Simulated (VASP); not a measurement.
**AlP in VASP 6.6.1, single-point calculation**

INCAR

```
PREC = Accurate
NBANDS = 11
IBRION = -1
ENCUTT = 520
LREAL = .FALSE.
GGA = PS
SIGMA = 0.02
NSW = 0
ISIF = 2
EDIFF = 1E-7
ISMEAR = -1
NELM = 89
LASPH = .TRUE.
LCHARG = .FALSE.
LWAVE = .FALSE.
```

KPOINTS

```
KPOINTS created by Atomic Simulation Environment
0
Gamma
6 6 6
0 0 0
```

POSCAR

```
Al P
 1.0000000000000000
    -0.0585000000000000    2.7143999999999999    2.6497999999999999
     2.7568999999999999   -0.0731000000000000    2.6644000000000001
     2.7601000000000000    2.7322000000000002   -0.0764000000000000
 Al  P
   1   1
Cartesian
  2.7402596999999997  0.0497383600000000  2.6213269400000003
  1.4618068799999999  1.3468481999999999  1.2420218800000000
```

The recommended PBE PAW datasets give the neutral cell 8 valence electrons.

Command

```
mpirun -np 1 vasp_std
```

OSZICAR

```
N       E                     dE             d eps       ncg     rms          rms(c)
DAV:   1     0.281115555471E+01    0.28112E+01   -0.21227E+03  2616   0.304E+02
DAV:   2    -0.107602424640E+02   -0.13571E+02   -0.12962E+02  3152   0.658E+01
DAV:   3    -0.112099875808E+02   -0.44975E+00   -0.44919E+00  3094   0.114E+01
DAV:   4    -0.112127589990E+02   -0.27714E-02   -0.27713E-02  2925   0.111E+00
DAV:   5    -0.112127892612E+02   -0.30262E-04   -0.30262E-04  3221   0.106E-01    0.476E+00
DAV:   6    -0.108850266958E+02    0.32776E+00   -0.62431E-01  2800   0.288E+00    0.294E+00
DAV:   7    -0.108303250477E+02    0.54702E-01   -0.21866E-01  3002   0.185E+00    0.137E+00
DAV:   8    -0.108276916750E+02    0.26334E-02   -0.15275E-02  2827   0.563E-01    0.195E-01
DAV:   9    -0.108275554769E+02    0.13620E-03   -0.91498E-04  2885   0.151E-01    0.741E-02
DAV:  10    -0.108276032082E+02   -0.47731E-04   -0.76653E-05  2833   0.439E-02    0.174E-02
DAV:  11    -0.108276108385E+02   -0.76303E-05   -0.12088E-05  3003   0.183E-02    0.112E-02
DAV:  12    -0.108276110568E+02   -0.21829E-06   -0.75715E-07  2995   0.444E-03    0.271E-03
DAV:  13    -0.108276111722E+02   -0.11538E-06   -0.16414E-07  2899   0.220E-03    0.919E-04
DAV:  14    -0.108276111756E+02   -0.33781E-08   -0.81794E-09  1565   0.514E-04
   1 F= -.10827611E+02 E0= -.10827611E+02  d E =-.235335E-10
```

From OUTCAR

```
k-points           NKPTS =    112   k-points in BZ     NKDIM =    112   number of bands    NBANDS=     11

   NELECT =       8.0000    total number of electrons

   dimension x,y,z NGX =    20 NGY =   20 NGZ =   20
   dimension x,y,z NGXF=    40 NGYF=   40 NGZF=   40

  energy-cutoff  :      255.04
  volume of cell :       41.45
      direct lattice vectors                 reciprocal lattice vectors
    -0.058500000  2.714400000  2.649800000    -0.175478075  0.182487192  0.186576835
     2.756900000 -0.073100000  2.664400000     0.179653285 -0.176326139  0.184591059
     2.760100000  2.732200000 -0.076400000     0.179141477  0.179989505 -0.180422574

 k-points in reciprocal lattice and weights: KPOINTS created by Atomic Simulation Env
   0.00000000  0.00000000  0.00000000       0.005
   0.16666667 -0.00000000 -0.00000000       0.009
   0.33333333 -0.00000000  0.00000000       0.009
   0.50000000  0.00000000  0.00000000       0.005
  -0.00000000  0.16666667 -0.00000000       0.009
   0.16666667  0.16666667 -0.00000000       0.009
   0.33333333  0.16666667  0.00000000       0.009
   0.50000000  0.16666667  0.00000000       0.009
   ...

 E-fermi :   5.2322

 k-point     1 :       0.0000    0.0000    0.0000
  band No.  band energies     occupation
      1      -7.0656      2.00000
      2       3.9434      2.00000
      3       4.2977      2.00000
      4       4.8547      2.00000
      5       7.3041      0.00000
      6       8.6539      0.00000
      7       8.7968      0.00000
      8       9.3345      0.00000
      9      12.9871      0.00000
     10      13.4928      0.00000
     11      14.2602      0.00000

 k-point     2 :       0.1667   -0.0000   -0.0000
  band No.  band energies     occupation
      1      -6.7803      2.00000
      2       2.7845      2.00000
      3       3.8330      2.00000
      4       4.0791      2.00000
      5       7.7081      0.00000
      6       9.0227      0.00000
      7       9.3840      0.00000
      8      10.0617      0.00000
      9      12.7064      0.00000
     10      12.8292      0.00000
     11      14.9026      0.00000

 k-point     3 :       0.3333   -0.0000    0.0000
  band No.  band energies     occupation
      1      -6.0520      2.00000
      2       0.3580      2.00000
      3       3.5455      2.00000
      4       3.7215      2.00000
      5       7.2017      0.00000
      6       8.9299      0.00000
      7       9.4302      0.00000
      8      12.0411      0.00000
      9      13.4308      0.00000
     10      13.9139      0.00000
     11      14.6719      0.00000

 k-point     4 :       0.5000    0.0000    0.0000
  band No.  band energies     occupation
      1      -5.5346      2.00000
      2      -0.7685      2.00000
      3       3.4277      2.00000
      4       3.5817      2.00000
      5       6.9741      0.00000
      6       8.7042      0.00000
      7       9.2479      0.00000
      8      12.3047      0.00000
      9      15.6523      0.00000
     10      15.8414      0.00000
     11      16.3802      0.00000

 k-point     5 :      -0.0000    0.1667   -0.0000
  band No.  band energies     occupation
      1      -6.7670      2.00000
      2       2.1504      2.00000
      3       4.0226      2.00000
      4       4.6246      2.00000
      5       7.9263      0.00000
      6       9.1286      0.00000
      7       9.5252      0.00000
      8       9.9046      0.00000
      9      12.2211      0.00000
     10      12.6540      0.00000
     11      15.0083      0.00000

 ...

  Total       -0.3396079     -0.2314791      0.2580692      0.4183194     -0.0190628      1.3517375
  in kB      -13.1260086     -8.9467759      9.9744957     16.1682435     -0.7367871     52.2452976
  external PRESSURE =      -4.0327629 kB  Pullay stress =       0.0000000 kB

 POSITION                                       TOTAL-FORCE (eV/Angst)
 -----------------------------------------------------------------------------------
      2.74026      0.04974      2.62133         0.668857     -1.239886     -0.084775
      1.46181      1.34685      1.24202        -0.668857      1.239886      0.084775
 -----------------------------------------------------------------------------------
    total drift:                                0.000068     -0.000114      0.000025

  FREE ENERGIE OF THE ION-ELECTRON SYSTEM (eV)
  ---------------------------------------------------
  free  energy   TOTEN  =       -10.8276111756 eV

  energy  without entropy=      -10.8276111756  energy(sigma->0) =      -10.82761118
```

It converged. Results: gap between bands v and c on the k mesh 0.86 eV; least direct gap on the k mesh 2.45 eV; pressure -0.4 GPa; largest force 1.41 eV/Å. Band v is the last that the valence electrons fill when counted band by band, and c is the next.

These settings aren't sound, so the numbers aren't properties of the crystal.

The fault: misspelt tag.

On sound settings PBEsol gives a gap of 0.85 eV on its mesh and a pressure of -0.1 GPa for the intended cell. This run's energy (σ→0) differs from it by 7 meV an atom.

The run took about 11 s on one core of a shared host (Intel Xeon Platinum 8488C) and held 0.13 GiB at most.
